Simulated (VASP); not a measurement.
Ag: relaxation of cell and atoms with r2SCAN

Crystal: Ag.

```
Ag
1.0
     1.55151    0.89576    2.00350
    -1.55151    0.89576    2.00350
     0.00000   -1.79152    2.00350
Ag
1
Direct
  0.00000 0.00000 0.00000
```

The cell was built by a generator and needn't be a form met in nature.

```json
{"Program": "VASP 6.6.1", "Task": "relaxation of cell and atoms", "Functional": "r2SCAN", "Potentials or basis": "VASP PAW PBE potentials, release 64 (Ag)", "Cutoff": "600 eV", "k mesh": "9 × 9 × 9", "Occupations": "gaussian, width 0.1 eV", "Spin": "no spin polarisation", "Dipole correction": "no", "Further INCAR settings": "ALGO = Normal; EDIFF = 1e-06; IBRION = 2; EDIFFG = -0.04; NSW = 90; ISIF = 3"}
```

```json
{
  "Relaxed volume": "17.28 Å³/atom",
  "Relaxed cell": "a = 2.901 Å, b = 2.901 Å, c = 2.901 Å, α = 60.04°, β = 60.04°, γ = 60.04°",
  "Space group after relaxing (to 0.05 Å)": "Fm-3m (No. 225)",
  "Energy gained by relaxing": "192.5 meV/atom",
  "Ionic steps": "11",
  "Pressure after relaxing": "-0.1 GPa",
  "Band gap on the k mesh": "none (metal or under the smearing width)"
}
```

The path:
```tsv
step	energy change (eV)	largest force (eV/Å)	pressure (GPa)	volume (Å³)
1	0.0000	0.0000	10.38	16.71
2	-0.0727	0.0000	-6.83	19.41
3	-0.0866	0.0000	-2.99	18.51
4	-0.1313	0.0000	-2.29	18.03
5	-0.1660	0.0000	6.37	16.44
6	-0.1867	0.0000	0.30	17.26
7	-0.1907	0.0000	1.57	17.03
8	-0.1907	0.0000	1.79	17.00
9	-0.1906	0.0000	-1.10	17.46
10	-0.1924	0.0000	0.29	17.23
11	-0.1925	0.0000	-0.08	17.28
```

Final structure:
```cif
data_structure
_symmetry_space_group_name_H-M 'P 1'
_symmetry_Int_Tables_number 1
_cell_length_a 2.9012
_cell_length_b 2.9012
_cell_length_c 2.9012
_cell_angle_alpha 60.042
_cell_angle_beta 60.042
_cell_angle_gamma 60.042
_cell_volume 17.28
loop_
_atom_site_label
_atom_site_type_symbol
_atom_site_fract_x
_atom_site_fract_y
_atom_site_fract_z
_atom_site_occupancy
Ag1 Ag 0.00000 0.00000 0.00000 1
```

Levels at points of the mesh, in eV from the Fermi level:
| k point | band 2 | band 3 | band 4 | band 5 | band 6 | band 7 | band 8 | band 9 |
| --- | --- | --- | --- | --- | --- | --- | --- | --- |
| (0.00, 0.00, 0.00) | -5.51 | -5.51 | -5.50 | -4.49 | -4.49 | 16.20 | 19.84 | 19.87 |

Wall time 5.9 min on 1 thread of AMD EPYC 9R45 96-Core Processor (Zen 5), on a shared host, peak memory 0.14 GiB.

Caveat: the PAW data sets were made with another functional, which shifts forces and pressure a little.
